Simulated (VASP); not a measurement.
# PbSe: self-consistent run

PbSe, I4mm (no. 107), 2 atoms in the cell. PBE, spin-orbit coupling; PAW potentials Pb_d, Se (PBE set).

The cell is changed on purpose: last atom moved by 0.05 Å along z, cell strained by +1.0% along z.

What the run is for: forces.

## Input

INCAR:
```
ALGO = Normal
EDIFF = 1E-8
EFERMI = MIDGAP
ENCUT = 540
GGA = PE
GGA_COMPAT = F
ISIF = 2
ISMEAR = 0
LASPH = T
LCHARG = F
LORBIT = 11
LREAL = F
LSORBIT = T
LWAVE = F
MAGMOM = 0 0 0 0 0 0
NBANDS = 60
NELM = 200
PREC = Accurate
SIGMA = 0.03
```

KPOINTS:
```
Automatic mesh
0
Gamma
  10 10 10
  0 0 0
```

POSCAR:
```
PbSe
1.0
    0.0000000000      3.0606500000      3.0912565000
    3.0606500000      0.0000000000      3.0912565000
    3.0606500000      3.0606500000      0.0000000000
Pb Se
1 1
Direct
    0.0000000000      0.0000000000      0.0000000000
    0.5081682000      0.5081682000      0.4918318000
```

Commands:
```
cat potpaw_PBE.64/Pb_d/POTCAR potpaw_PBE.64/Se/POTCAR > POTCAR
mpirun -np 1 vasp_ncl > vasp.out
```

## Result

- Pressure (GPa): 1.68
- Gap on the mesh (eV): 0.146
- Fermi level (eV): 4.901

Levels at the zone centre (eV from the valence top there):

| 1 | 2 | 3 | 4 | 5 | 6 |
|---|---|---|---|---|---|
| -0.051 | -0.051 | 0.000 | 0.000 | 4.857 | 4.857 |

The largest force is 0.005 eV/A.

VASP 6.6.1 took 1595 s on 1 core (Intel Xeon Platinum 8488C (Sapphire Rapids)), a shared host.
